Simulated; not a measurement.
# Property card for Ta$_{5}$Cu

Level of theory: DFT PBE, scalar-relativistic, plane waves, PAW.

Plane waves to 420 eV, a k mesh through Γ of 10×10×2 on the computed 12-atom cell and Gaussian smearing (0.10 eV); no spin polarisation.

The structure is relaxed at this level of theory with its symmetry kept, and needn't be the ground state of this composition.

```xyz
12
Lattice="3.3011 0.0000 0.0000 0.0000 3.3011 0.0000 0.0000 0.0000 19.0721" Properties=species:S:1:pos:R:3 pbc="T T T"
Ta    0.0000    1.6506    2.0729
Ta    1.6506    0.0000    3.6834
Ta    1.6506    0.0000   16.9992
Ta    0.0000    1.6506   15.3888
Ta    1.6506    0.0000   13.7447
Ta    0.0000    1.6506   12.0379
Ta    1.6506    0.0000   10.3684
Ta    1.6506    0.0000    7.0342
Ta    0.0000    1.6506    8.7038
Ta    0.0000    1.6506    5.3274
Cu    1.6506    0.0000    0.6261
Cu    0.0000    1.6506   18.4461
```

| Quantity | Value |
| --- | --- |
| Space group | P4/nmm (No. 129) |
| Volume per atom | 17.32 Å³ |
| Formation energy from the elements' standard states (uncorrected) | +0.013 eV/atom |
| Kohn–Sham band gap | none (metal) |
| Density of states at the Fermi level | 13.0 states/eV per cell |
| Orbital (Löwdin) character within 0.5 eV of the Fermi level | Ta 5d 83 %, unprojected 7 % |
| Bulk modulus | 188 GPa |
| Its pressure derivative | 3.9 |

Spin-orbit coupling is left out, which matters for the bands of heavy elements.

The cell was found from a proposed guess, not taken from experiment. Löwdin shares on free-atom orbitals overweight diffuse shells.

Wall time of the runs with 12 atoms in the input, where recorded: PBE cell relaxation (2 runs), 2.2 to 7.6 min each; PBE single point, 5.2 min. They ran on one thread of Intel Xeon at 2.5 GHz (Skylake/Cascade Lake). Launch command: `dft run input.yaml --threads 1 --pin off --max-ram 2560MiB --backend cpu --events-out ev --progress --plain --runs-dir out`. The times give a sense of scale, and aren't a controlled comparison. The hosts were shared with other jobs. The program was a development build.
